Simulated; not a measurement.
# Two states of Mn$_{2}$S

```yaml
crystal:
  lattice:
    - [4.95554, -0.01423, -0.08425]
    - [-2.49009, 4.42922, 0.05012]
    - [-0.11006, 0.01206, 6.68452]
  atoms:
    - { symbol: S, position: [0.33869, 0.66116, 0.25235] }
    - { symbol: S, position: [0.68605, 0.33661, 0.75153] }
    - { symbol: Mn, position: [0.01227, 0.01109, 0.01437] }
    - { symbol: Mn, position: [0.99368, 0.99890, 0.49631] }
    - { symbol: Mn, position: [0.65698, 0.31823, 0.26997] }
    - { symbol: Mn, position: [0.33908, 0.66150, 0.76154] }
```

Method: r2SCAN, with U_eff = 5.93 eV on Mn d (all-electron-ortho-atomic projectors); PAW, plane waves to 500 eV, 4×4×3 (shifted by 0.5, 0.5, 0.5 steps) mesh, fermi-dirac occupations (width 0.1 eV), atoms fixed.

State A: Mn3 down, Mn4 up, Mn5 up, Mn6 up (collinear spin). State B: Mn3 down, Mn4 down, Mn5 up, Mn6 up (collinear spin).

Question: Which state is lower, and how do they differ?

Answer: State B is lower by 25.7 meV an atom at zero smearing.

```csv
state,free energy (meV/atom),largest moment in a small sphere (μB),net moment (μB/cell),gap on mesh (eV),pressure (GPa),largest force (eV/Å)
A,25.6,5.14,10.15,metal,-5.9,0.24
B,0.0,5.05,0.13,metal,-5.9,0.21
```

Origin: a cell with some sites substituted, so it need not be a known compound. Caveats: another magnetic order, which this cell may not hold, can open a gap; the k mesh is coarse if the cell is a metal.

Of two timed runs behind this (inputs of 6 atoms), the shorter took 2.7 min of wall time and the longer 3 min, on one thread (processor not recorded). The program was a development build.
